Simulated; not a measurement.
All numbers below come from DFT PBE, scalar-relativistic, plane waves, PAW. All cells share a 420 eV cutoff and Γ-centred k meshes spaced at most about 0.3 Å⁻¹ (about 0.25 or finer for metals, 2π included). No spin polarisation.

Temperature and zero-point effects are left out.

Question: Which of these relaxed structures of AlH5 is the lowest in energy?
1.

Space group P6/mmm (No. 191). a = 3.184 Å, b = 3.184 Å, c = 3.739 Å, α = 90.00°, β = 90.00°, γ = 120.00°
```
atom  site  symmetry       x       y       z
  Al    1a     6/mmm  0.0000  0.0000  0.0000
   H    3g       mmm  0.5000  0.0000  0.5000
   H    2c      -6m2  0.3333  0.6667  0.0000
```

2.

Space group Cmmm (No. 65). a = 3.561 Å, b = 6.757 Å, c = 4.385 Å, α = 90.00°, β = 90.00°, γ = 90.00°
```tsv
atom	site	symmetry	x	y	z
Al	2a	mmm	0.0000	0.0000	0.0000
H	8n	m..	0.5000	0.3467	0.5959
H	2b	mmm	0.5000	0.0000	0.0000
```

3.

Space group P-43m (No. 215). a = 3.446 Å, b = 3.446 Å, c = 3.446 Å, α = 90.00°, β = 90.00°, γ = 90.00°
```json
{"atom": "Al", "site": "1b", "symmetry": "-43m", "x": "0.5000", "y": "0.5000", "z": "0.5000"}
{"atom": "H", "site": "4e", "symmetry": ".3m", "x": "0.2176", "y": "0.2176", "z": "0.2176"}
{"atom": "H", "site": "1a", "symmetry": "-43m", "x": "0.0000", "y": "0.0000", "z": "0.0000"}
```

Answer: 2. The next of these, cell 3, lies 78 meV/atom higher. Counting H atoms around Al (those within 1.25 times the shortest such distance or 1.15 times the sum of covalent radii; a plus sign parts nearer from farther groups): cell 2 has Al 2+4; cell 3 has Al 4; cell 1 has Al 6. Cell 2 holds H–H pairs (shortest 0.84 Å) (bonds between like non-metal atoms; other contacts aren't counted). All come from invented guesses. Shaken at random and relaxed again, cell 2 falls into a cell with space group P1 (No. 1), 220 meV/atom lower, so it is a saddle point or a shallow minimum. Shaken at random and relaxed again, cell 3 falls into a cell with space group P-1 (No. 2), 0.36 eV/atom lower and the lowest form computed, so it is a saddle point or a shallow minimum. Even the lowest of the cells shown lies +0.36 eV/atom against the elements.

Weakly bound directions are ill-defined at this level, which has no dispersion term (Cmmm, P6/mmm), and this can change margins and order among such cells. With hydrogen, zero-point motion can shift such differences by 10 meV/atom or more. Cells without such a test can be saddle points. Some candidate types were left out of the draw beforehand, so a known form may be missing.
